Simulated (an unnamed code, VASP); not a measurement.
**Two plane-wave programs on Cs**

Contents of INCAR:

```
SYSTEM = Cs
ALGO = Normal
EDIFF = 1E-7
EDIFFG = -0.01
ENCUT = 600
GGA = PE
IBRION = 2
ISIF = 3
ISMEAR = 0
LASPH = .True.
LCHARG = .False.
LREAL = .False.
LWAVE = .False.
NELM = 100
NSW = 100
PREC = Accurate
SIGMA = 0.1
```

Contents of KPOINTS:

```
k-points
0
Gamma
  12 12 12
  0 0 0
```

Contents of POSCAR:

```
Cs
1.0
    5.0445580121      0.0000000000      0.0000000000
    0.0000000000      5.0445580121      0.0000000000
    0.0000000000      0.0000000000      4.9066942198
Cs
1
Direct
    0.5000000000      0.5000000000      0.0000000000
```

Input for the unnamed code:

```yaml
crystal:
  lattice:
    - [5.0445580121, 0.0, 0.0]
    - [0.0, 5.0445580121, 0.0]
    - [0.0, 0.0, 4.9066942198]
  atoms:
    - { symbol: Cs, position: [0.5, 0.5, 0.0] }
basis:
  ecutwfc: 420
kpoints:
  mp_grid: { grid: [12, 12, 12] }
hamiltonian:
  xc: pbe
scf:
  occupations: { method: gaussian, width: 0.1 }
output:
  forces: true
  stress: true
  eigenvalues: true
relax:
  adjacent_minimum: "off"
  f_tol: 0.01
  max_steps: 80
  cell: { stress_tol: 0.05 }
```

Alike in both runs: task relaxation of cell and atoms; functional PBE; k mesh 12 × 12 × 12; occupations gaussian, width 0.1 eV; no spin polarisation.

```csv
,VASP,unnamed code
version,VASP 6.6.1,unnamed code
potentials or method,"VASP PAW PBE potentials, release 64 (Cs_sv)","scalar-relativistic, plane waves, PAW"
plane-wave cutoff (eV),600,420
valence electrons in the cell,9,9
```

```csv
,VASP,unnamed code,unnamed code less VASP
"gap on the k mesh at the Fermi level, each at its own relaxed structure (eV)",none,none,-
relaxed volume (Å³/atom),127.98,127.95,-0.028
relaxed cell length with the largest relative difference (Å),5.036,5.030,-0.0059
energy change over the relaxation (meV/atom),-1,-1,-0.1
```

A gap of «none» marks a metal or a gap that the smearing closes.

Spin-orbit coupling is left out, which matters for the levels of Cs.

Run times:

- unnamed code: 29 s of wall time on 1 thread of an Intel Xeon 6975P-C (Granite Rapids), started by `dft run input.yaml --threads 1 --pin off --max-ram 2048MiB --backend cpu --events-out ev --progress --plain --runs-dir out`.

Each run was timed once on a host shared with other jobs, which can slow it. The unnamed code's time covers its whole relaxation, of 4 steps. The unnamed code was a development build. These times show the scale of the cost.
